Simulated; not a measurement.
Ti started on a Zn site and Ti started on a Zn site, 5.90 Å apart on the ideal sites in spinel ZnGa2O4, 56 atoms, charge 0 (first site at 0.875, 0.375, 0.375 in fractions of the cell)

All numbers come from an electronic-structure code (PAW, plane waves, no spin–orbit coupling) at the single k point (¼, ¼, ¼) without its symmetry partners. The atoms were relaxed with PBEsol in a fixed cell; other functionals are single points on those atoms unless said otherwise. The valence top and gap of the host come from its small cell on a dense mesh, with the band extrema sought between the mesh points, lined up by the mean potential, PBEsol gap 2.50 eV, r²SCAN gap 3.20 eV.

Relaxed structure:

```
Ti Ga O Zn
1.0
     8.34002    0.00000    0.00000
     0.00000    8.34002    0.00000
     0.00000    0.00000    8.34002
Ti Ga O Zn
2 16 32 6
Direct
  0.87383 0.37373 0.37533
  0.37406 0.87382 0.37513
  0.50052 0.00016 0.99714
  0.74937 0.24915 0.99696
  0.75226 0.99729 0.24917
  0.00021 0.50020 0.99735
  0.24918 0.74924 0.99711
  0.99797 0.99760 0.50128
  0.49785 0.49766 0.50121
  0.25287 0.25246 0.50147
  0.25206 0.49713 0.24922
  0.49736 0.25204 0.24904
  0.75254 0.75273 0.50150
  0.24974 0.00063 0.75384
  0.74969 0.50063 0.75370
  0.99730 0.75199 0.24934
  0.00076 0.24951 0.75370
  0.50057 0.74928 0.75382
  0.50845 0.00836 0.24437
  0.74016 0.24009 0.24298
  0.51168 0.23733 0.01377
  0.73757 0.01152 0.01384
  0.00820 0.50810 0.24444
  0.23997 0.73994 0.24321
  0.01149 0.73732 0.01398
  0.23742 0.51152 0.01388
  0.01201 0.01181 0.73641
  0.23795 0.23766 0.73656
  0.00896 0.24107 0.50622
  0.24138 0.00856 0.50614
  0.26034 0.26015 0.26275
  0.48973 0.48961 0.26295
  0.49027 0.26027 0.48793
  0.26043 0.49001 0.48800
  0.51195 0.51172 0.73634
  0.73773 0.73774 0.73662
  0.50877 0.74114 0.50632
  0.74125 0.50875 0.50619
  0.76027 0.76022 0.26282
  0.98976 0.98958 0.26297
  0.99006 0.76027 0.48808
  0.76050 0.99013 0.48798
  0.76251 0.26231 0.75998
  0.98816 0.48798 0.75974
  0.98786 0.26202 0.99077
  0.76211 0.48766 0.99079
  0.26238 0.76231 0.76011
  0.48814 0.98788 0.75970
  0.48780 0.76195 0.99089
  0.26219 0.98767 0.99092
  0.37482 0.37488 0.87549
  0.12504 0.12495 0.12325
  0.87502 0.87467 0.87523
  0.62506 0.62494 0.12330
  0.62544 0.12529 0.62794
  0.12547 0.62528 0.62793
```

Chemical potentials μ are those of reference phases of the elements at zero temperature by the same functional (the usual solids, diamond for C, grey Sn, and the molecules H2, N2, O2, F2, Cl2, Br2 and S8).

| functional | E(defect) − E(host) − Σ nμ + q·E_VBM (eV) | monopole (eV) | alignment (eV) | formation energy at E_F = VBM (eV) | moment (μB) | wall time, shared host |
| --- | --- | --- | --- | --- | --- | --- |
| PBEsol | -0.23 | 0.00 | 0.00 | -0.23 | 0 (no spin) | 21 s on NVIDIA H100 (relaxation) |

Estimate the formation energy and moment that r²SCAN gives on these atoms.

0.64 eV at E_F = VBM, moment 0 (no spin).

r²SCAN one-electron levels near the gap (the ten most localised at most), from the host's valence top:

| level (eV) | spin | filling | atoms sharing it | element of the atom with most weight |
| --- | --- | --- | --- | --- |
| -0.19 | both | 2.00 | 34.5 | spread |
| -0.16 | both | 2.00 | 15.3 | O |
| -0.14 | both | 2.00 | 26.1 | spread |
| -0.09 | both | 2.00 | 27.0 | spread |
| 0.00 | both | 2.00 | 19.5 | spread |
| 0.14 | both | 2.00 | 24.1 | spread |
| 0.17 | both | 2.00 | 27.6 | spread |
| 0.18 | both | 2.00 | 14.0 | O |
| 0.18 | both | 2.00 | 22.8 | spread |
| 0.24 | both | 2.00 | 24.8 | spread |

The runs had no spin polarisation though PBEsol leaves holes or close levels at the Fermi level; a state of higher spin may be lower.

All elements are taken at their own reference at once; growth conditions shift these energies, within the limits that competing phases set.

One k point and a cell of this size can leave errors of several tenths of an eV in such numbers.
